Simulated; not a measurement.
## Two states of BaTiSeO

```
Ba Ti Se O
1.0
     8.04437    0.00000    0.00000
     2.01109   -6.52484    0.00000
     0.00000    0.00000   -6.21058
Ba Ti Se O
4 4 4 4
Direct
  0.19603 0.21590 0.75000
  0.69603 0.21590 0.75000
  0.30397 0.78410 0.25000
  0.80397 0.78410 0.25000
  0.04889 0.80444 0.75000
  0.54889 0.80444 0.75000
  0.45111 0.19556 0.25000
  0.95111 0.19556 0.25000
  0.34697 0.61212 0.75000
  0.84697 0.61212 0.75000
  0.15303 0.38788 0.25000
  0.65303 0.38788 0.25000
  0.00000 0.00000 0.00000
  0.50000 0.00000 0.00000
  0.00000 0.00000 0.50000
  0.50000 0.00000 0.50000
```

Single point with PBE, with U_eff = 2.12 eV on Ti d (all-electron-ortho-atomic projectors). Cutoff 420 eV, PAW datasets, 3×3×3 Γ-centred k mesh, fermi-dirac filling (width 0.1 eV).

State A: Ti5 up, Ti6 up, Ti7 down, Ti8 down (collinear spin). State B: Ti5 up, Ti6 up, Ti7 up, Ti8 up (collinear spin).

Question: Which state is lower, and how do they differ?

Answer: State B is lower by 10.1 meV an atom at zero smearing; in free energy at this smearing B lies -11.0 meV an atom from A.

```
state  free energy (meV/atom)  largest moment in a small sphere (μB)  net moment (μB/cell)  gap on mesh (eV)  pressure (GPa)  largest force (eV/Å)
    A                    11.0                                   0.96                  0.00              0.21             9.4                  2.16
    B                     0.0                                   1.04                  7.90             metal             9.0                  2.05
```

Origin: a known structure type with other elements, at an estimated volume, so it need not be a known compound. Caveats: the k mesh is coarse if the cell is a metal; atoms or cell far from equilibrium; the gap is not wide against the smearing.

Timing: of two timed runs behind this (inputs of 16 atoms), the shorter took 1.7 min of wall time and the longer 2.5 min, on 2 threads (processor not recorded). Launch command: `dft run input.yaml --threads 2 --pin off --max-ram 5120MiB --backend cpu --events-out ev --progress --plain --runs-dir out`. The program was a development build.
